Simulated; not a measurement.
Theory: DFT PBE, scalar-relativistic, plane waves, PAW. All cells share a 420 eV cutoff and Γ-centred k meshes spaced at most about 0.3 Å⁻¹ (about 0.25 or finer for metals, 2π included). No spin polarisation in the final relaxations.

Temperature and zero-point effects are left out. All come from trial cells, and lower structures may exist.

Question: These unrelaxed guesses for Zr₃AlN₄ are each relaxed within their symmetry. Order them by the energy at which they end, lowest first.
A.

```
Zr Al N
1.0
    -2.37741    2.37741    4.75482
     2.37741   -2.37741    4.75482
     2.37741    2.37741   -4.75482
Zr Al N
3 1 4
Direct
  0.75000 0.25000 0.50000
  0.50000 0.50000 0.00000
  0.25000 0.75000 0.50000
  0.00000 0.00000 0.00000
  0.50000 0.00000 0.50000
  0.25000 0.25000 0.00000
  0.00000 0.50000 0.50000
  0.75000 0.75000 0.00000
```

B.

```
Zr Al N
1.0
     4.75482    0.00000    0.00000
     0.00000    4.75482    0.00000
     0.00000    0.00000    4.75482
Zr Al N
3 1 4
Direct
  0.50000 0.00000 0.00000
  0.00000 0.00000 0.50000
  0.00000 0.50000 0.00000
  0.50000 0.50000 0.50000
  0.00000 0.50000 0.50000
  0.50000 0.50000 0.00000
  0.00000 0.00000 0.00000
  0.50000 0.00000 0.50000
```

C.

```
Zr Al N
1.0
    -2.37741    2.37741    4.75482
     2.37741   -2.37741    4.75482
     2.37741    2.37741   -4.75482
Zr Al N
3 1 4
Cartesian
  0.0000 2.3774 2.3774
  2.3774 0.0000 2.3774
  0.0000 0.0000 0.0000
  0.0000 0.0000 4.7548
  -1.1887 1.1887 3.5661
  1.1887 -1.1887 3.5661
  1.1887 1.1887 5.9435
  1.1887 1.1887 1.1887
```

D.

```
Zr Al N
1.0
     3.30286    0.00000    0.00000
    -1.65143    2.86036    0.00000
     0.00000    0.00000   11.37865
Zr Al N
3 1 4
Direct
  0.33333 0.66667 0.75000
  0.33333 0.66667 0.25000
  0.66667 0.33333 0.00000
  0.66667 0.33333 0.50000
  0.00000 0.00000 0.62500
  0.00000 0.00000 0.12500
  0.00000 0.00000 0.87500
  0.00000 0.00000 0.37500
```

Answer: A (ends in I4/mmm, 0 meV/atom), B (ends in Pm-3m, 71 meV/atom), D (ends in P-6m2, 110 meV/atom), C (ends in I-42m, 236 meV/atom).

Cells relaxed within their symmetry can be saddle points. Some types were kept out of the candidates beforehand, so the set may lack a known form.

Timing: 4 of the runs behind this (PBE cell relaxation; inputs of 8 atoms) needed 11 s to 1.7 min of wall time each, on one thread of AMD EPYC 9R45 (Zen 5). Launch command: `dft run input.yaml --threads 1 --pin off --max-ram 2560MiB --backend cpu --events-out ev --progress --plain --runs-dir out`. The hosts were shared, so the times are rough. The program was a development build.
